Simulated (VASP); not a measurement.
## Input and output of a VASP PBE single-point calculation on BeSe (strained zincblende)

INCAR

```
GGA = PE
LREAL = .FALSE.
PREC = Accurate
LASPH = .TRUE.
LELF = .TRUE.
ISMEAR = -1
ISIF = 2
SIGMA = 0.02
IBRION = -1
NBANDS = 11
LWAVE = .FALSE.
LCHARG = .TRUE.
NELM = 120
EDIFF = 1E-7
ENCUT = 520
NSW = 0
```

KPOINTS

```
KPOINTS created by Atomic Simulation Environment
0
Gamma
8 8 8
0 0 0
```

KPOINTS_OPT

```
special points
6
Reciprocal
0.0000000000 0.0000000000 0.0000000000 1
-0.5000000000 -0.5000000000 0.0000000000 1
-0.3750000000 -0.3750000000 0.2500000000 1
-0.3750000000 0.0000000000 0.3750000000 1
0.0000000000 0.0000000000 0.5000000000 1
-0.5000000000 -0.2500000000 0.2500000000 1
```

POSCAR

```
Be Se
 1.0000000000000000
     0.0000000000000000    2.6068457282000002    2.5608352857000001
     2.6068457282000002    0.0000000000000000    2.5608352857000001
     2.6068457282000002    2.6068457282000002    0.0000000000000000
 Be  Se
   1   1
Cartesian
  0.0000000000000000  0.0000000000000000  0.0000000000000000
  1.3034228640999999  1.3034228640999999  1.2804176428499998
```

VASP ran with the recommended PBE PAW datasets (8 valence electrons in the cell).

Command

```
mpirun -np 1 vasp_std
```

From OUTCAR

```
k-points           NKPTS =     59   k-points in BZ     NKDIM =     59   number of bands    NBANDS=     11

   NELECT =       8.0000    total number of electrons

   dimension x,y,z NGX =    28 NGY =   28 NGZ =   28
   dimension x,y,z NGXF=    56 NGYF=   56 NGZF=   56

  energy-cutoff  :      520.00
  volume of cell :       34.81
      direct lattice vectors                 reciprocal lattice vectors
     0.000000000  2.606845728  2.560835286    -0.191802681  0.191802681  0.195248794
     2.606845728  0.000000000  2.560835286     0.191802681 -0.191802681  0.195248794
     2.606845728  2.606845728  0.000000000     0.191802681  0.191802681 -0.195248794

 k-points in reciprocal lattice and weights: KPOINTS created by Atomic Simulation Env
   0.00000000  0.00000000  0.00000000       0.002
   0.12500000  0.00000000  0.00000000       0.016
   0.25000000  0.00000000  0.00000000       0.016
   0.37500000  0.00000000  0.00000000       0.016
   0.50000000  0.00000000  0.00000000       0.008
   0.12500000  0.12500000  0.00000000       0.004
   0.25000000  0.12500000  0.00000000       0.016
   0.37500000  0.12500000  0.00000000       0.016
   ...

 E-fermi :   3.6637

 k-point     1 :       0.0000    0.0000    0.0000
  band No.  band energies     occupation
      1     -10.5076      2.00000
      2       3.1172      2.00000
      3       3.1172      2.00000
      4       3.2088      2.00000
      5       7.3465      0.00000
      6       8.1387      0.00000
      7       8.1734      0.00000
      8       8.1734      0.00000
      9      15.0540      0.00000
     10      15.3982      0.00000
     11      15.7855      0.00000

 k-point     2 :       0.1250    0.0000    0.0000
  band No.  band energies     occupation
      1     -10.3593      2.00000
      2       1.8614      2.00000
      3       2.9052      2.00000
      4       2.9849      2.00000
      5       7.6306      0.00000
      6       8.4894      0.00000
      7       8.5086      0.00000
      8       9.1881      0.00000
      9      14.5473      0.00000
     10      14.8173      0.00000
     11      15.2558      0.00000

 k-point     3 :       0.2500    0.0000    0.0000
  band No.  band energies     occupation
      1      -9.9571      2.00000
      2      -0.1785      2.00000
      3       2.4866      2.00000
      4       2.6003      2.00000
      5       7.5516      0.00000
      6       9.0157      0.00000
      7       9.0564      0.00000
      8      11.3356      0.00000
      9      14.3197      0.00000
     10      14.4156      0.00000
     11      15.1446      0.00000

 k-point     4 :       0.3750    0.0000    0.0000
  band No.  band energies     occupation
      1      -9.4644      2.00000
      2      -1.7853      2.00000
      3       2.1509      2.00000
      4       2.2930      2.00000
      5       7.4359      0.00000
      6       9.1000      0.00000
      7       9.2199      0.00000
      8      12.8218      0.00000
      9      15.3316      0.00000
     10      15.6340      0.00000
     11      15.6353      0.00000

 k-point     5 :       0.5000    0.0000    0.0000
  band No.  band energies     occupation
      1      -9.2190      2.00000
      2      -2.4159      2.00000
      3       2.0284      2.00000
      4       2.1810      2.00000
      5       7.3890      0.00000
      6       9.0457      0.00000
      7       9.1903      0.00000
      8      13.0957      0.00000
      9      16.4810      0.00000
     10      17.2513      0.00000
     11      17.3900      0.00000

 k-point     6 :       0.1250    0.1250    0.0000
  band No.  band energies     occupation
      1     -10.3048      2.00000
      2       2.0894      2.00000
      3       2.5165      2.00000
      4       2.5165      2.00000
      5       7.6006      0.00000
      6       8.7042      0.00000
      7       9.1032      0.00000
      8       9.1032      0.00000
      9      13.4702      0.00000
     10      15.7273      0.00000
     11      15.8580      0.00000

 k-point     7 :       0.2500    0.1250    0.0000
  band No.  band energies     occupation
      1      -9.9817      2.00000
      2       0.4199      2.00000
      3       2.0384      2.00000
      4       2.2787      2.00000
      5       7.6464      0.00000
      6       8.9425      0.00000
      7       9.8552      0.00000
      8      10.3474      0.00000
      9      13.2859      0.00000
     10      15.6578      0.00000
     11      16.2758      0.00000

 k-point     8 :       0.3750    0.1250    0.0000
  band No.  band energies     occupation
      1      -9.5074      2.00000
      2      -1.2570      2.00000
      3       1.7427      2.00000
      4       1.8511      2.00000
      5       7.7574      0.00000
      6       9.2474      0.00000
      7      10.0178      0.00000
      8      11.1271      0.00000
      9      14.9338      0.00000
     10      16.1194      0.00000
     11      16.5837      0.00000

 k-point     9 :       0.5000    0.1250    0.0000
  band No.  band energies     occupation
      1      -9.1595      2.00000
      2      -2.1881      2.00000
      3       1.4603      2.00000
      4       1.7271      2.00000
      5       7.7984      0.00000
      6       9.2509      0.00000
      7       9.7627      0.00000
      8      12.6769      0.00000
      9      15.1704      0.00000
     10      17.3823      0.00000
     11      17.4963      0.00000

 k-point    10 :      -0.3750    0.1250    0.0000
  band No.  band energies     occupation
      1      -9.2511      2.00000
      2      -1.9655      2.00000
      3       1.2894      2.00000
      4       1.9876      2.00000
      5       7.9579      0.00000
      6       9.3286      0.00000
      7       9.5165      0.00000
      8      12.9554      0.00000
      9      15.0562      0.00000
     10      15.2587      0.00000
     11      17.5946      0.00000

 k-point    11 :      -0.2500    0.1250    0.0000
  band No.  band energies     occupation
      1      -9.6895      2.00000
      2      -0.7245      2.00000
      3       1.4348      2.00000
      4       2.4365      2.00000
      5       8.1516      0.00000
      6       9.2084      0.00000
      7       9.4793      0.00000
      8      11.4114      0.00000
      9      13.4694      0.00000
     10      15.4327      0.00000
     11      16.6759      0.00000

 k-point    12 :      -0.1250    0.1250    0.0000
  band No.  band energies     occupation
      1     -10.1297      2.00000
      2       0.8692      2.00000
      3       2.0397      2.00000
      4       2.8568      2.00000
      5       8.0939      0.00000
      6       8.6625      0.00000
      7       9.0017      0.00000
      8      10.2592      0.00000
      9      13.4176      0.00000
     10      14.5284      0.00000
     11      16.2061      0.00000

 k-point    13 :       0.2500    0.2500    0.0000
  band No.  band energies     occupation
      1      -9.7542      2.00000
      2       0.3106      2.00000
      3       1.4956      2.00000
      4       1.4956      2.00000
      5       6.8843      0.00000
      6       8.8712      0.00000
      7      11.0800      0.00000
      8      11.0800      0.00000
      9      13.2476      0.00000
     10      16.7051      0.00000
     11      17.3872      0.00000

 k-point    14 :       0.3750    0.2500    0.0000
  band No.  band energies     occupation
      1      -9.3577      2.00000
      2      -0.7938      2.00000
      3       0.9828      2.00000
      4       1.1575      2.00000
      5       6.9152      0.00000
      6       8.7353      0.00000
      7      11.3816      0.00000
      8      11.7292      0.00000
      9      15.1724      0.00000
     10      17.5176      0.00000
     11      17.5390      0.00000

 k-point    15 :       0.5000    0.2500    0.0000
  band No.  band energies     occupation
      1      -9.0017      2.00000
      2      -1.6406      2.00000
      3       0.3082      2.00000
      4       1.1345      2.00000
      5       7.1505      0.00000
      6      10.0783      0.00000
      7      11.1838      0.00000
      8      11.5372      0.00000
      9      15.7202      0.00000
     10      17.5353      0.00000
     11      17.8640      0.00000

 k-point    16 :      -0.3750    0.2500    0.0000
  band No.  band energies     occupation
      1      -8.9659      2.00000
      2      -1.7013      2.00000
      3      -0.1238      2.00000
      4       1.4293      2.00000
      5       7.5188      0.00000
      6      10.9618      0.00000
      7      11.0242      0.00000
      8      12.3913      0.00000
      9      13.5258      0.00000
     10      15.0381      0.00000
     11      18.9510      0.00000

 ...

  Total       -0.1060186     -0.1060186      0.1864611      0.0000000      0.0000000     -0.0000000
  in kB       -4.8803453     -4.8803453      8.5833430      0.0000000      0.0000000     -0.0000000
  external PRESSURE =      -0.3924492 kB  Pullay stress =       0.0000000 kB

 POSITION                                       TOTAL-FORCE (eV/Angst)
 -----------------------------------------------------------------------------------
      0.00000      0.00000      0.00000        -0.000000     -0.000000     -0.000000
      1.30342      1.30342      1.28042         0.000000      0.000000      0.000000
 -----------------------------------------------------------------------------------
    total drift:                                0.000000      0.000000      0.000000

  FREE ENERGIE OF THE ION-ELECTRON SYSTEM (eV)
  ---------------------------------------------------
  free  energy   TOTEN  =        -8.8574736158 eV

  energy  without entropy=       -8.8574736158  energy(sigma->0) =       -8.85747362
```

```yaml
gap_between_bands_v_and_c: 2.53 eV
least_direct_gap: 4.14 eV
pressure: 0.0 GPa
```

Band v is the last that the valence electrons fill when counted band by band, and c is the next.

The run took about 15 s on one core of a shared host (Intel Xeon Platinum 8488C) and held 0.18 GiB at most.
